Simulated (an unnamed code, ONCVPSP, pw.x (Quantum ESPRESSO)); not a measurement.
## W: does the ONCV potential hold in the solid?

W (Z = 74), optimised norm-conserving Vanderbilt (ONCV), made with ONCVPSP 4.0.1.1 (patched build) (PBE, scalar-relativistic). Core [Kr] 4d10 4f14 5s2, reference 5p6 5d4 6s2. Waves: 6s: rc 2.80 bohr, ncon 4, nbas 7, qcut 2.2 1/bohr, 2 projectors, debl 1.7 Ha; 5p: rc 1.65 bohr, ncon 4, nbas 8, qcut 9.6 1/bohr, 2 projectors, debl 2.6 Ha; 5d: rc 1.90 bohr, ncon 4, nbas 8, qcut 4.2 1/bohr, 2 projectors, debl 2.6 Ha. Local part: polynomial inside 1.60 bohr (lpopt 4, dvloc0 0 Ha). Core correction: Teter function fitted to the true core (icmod 2), fcfact 0.55.

Atomic tests: cutoffs needed: 47 Ha and 64 Ha (the cutoffs (Ha) at which the residual kinetic energy of the hardest occupied pseudo-wave falls to 1 and 0.1 mHa per electron); ghost test: no bound ghost flagged; GHOST(+) flagged for s at 10.1 eV; largest excitation error: -23 meV (all-electron minus pseudo) for 5p6 5d4 6s0 6p2, out of 4 test configurations.

Crystal test: fcc W in pw.x 7.5, no spin, 14³ k-points, Fermi–Dirac smearing 0.01 Ry, cutoffs 150/600 Ry. The reference is all-electron LAPW (unnamed code) with the same functional, mesh and smearing; V0 and B0 come from Birch–Murnaghan fits to the pressures at five volumes. Errors are pseudo minus all-electron; Δ is the rms difference of the E(V) curves that follow from these fits, minima aligned, over ±6 % about the mean V0. Mesh and smearing are coarse, so the numbers serve the comparison and aren't converged zero-temperature values; the lattice is a test structure that the element need not adopt.

```json
{"V (Å³/atom)": "15.654", "P all-electron (GPa)": "15.90", "P pseudo (GPa)": "13.42"}
{"V (Å³/atom)": "16.066", "P all-electron (GPa)": "7.42", "P pseudo (GPa)": "5.16"}
{"V (Å³/atom)": "16.478", "P all-electron (GPa)": "-0.06", "P pseudo (GPa)": "-2.12"}
{"V (Å³/atom)": "16.890", "P all-electron (GPa)": "-6.66", "P pseudo (GPa)": "-8.55"}
{"V (Å³/atom)": "17.302", "P all-electron (GPa)": "-12.47", "P pseudo (GPa)": "-14.20"}
```

All-electron: a0 = 4.039 Å (V0 = 16.47 Å³/atom), B0 = 280.9 GPa.

Pseudopotential: mean pressure error (GPa): -2.09; a0 (Å): 4.029; a0 error (%): -0.25; B0 error (%): +0.3; Δ (meV/atom): 7.5. The generator flags a localised state at positive energy (s at 10 eV).

Problem. At the middle volume, how do free energy and pressure move when the wave cutoff is lowered (ecutrho kept at four times it)?

Solution.

```
cutoff (Ry)  shift of F (meV/atom)  shift of P (GPa)
         68                 +142.0             -2.92
         90                  +93.8             +0.03
        120                  +22.9             -1.79
```

The run at the middle volume (104 k-points, 8 iterations) took about 2.8 min on one core of a shared host (Neoverse-N1, 64 threads, 124 GiB, load 52).
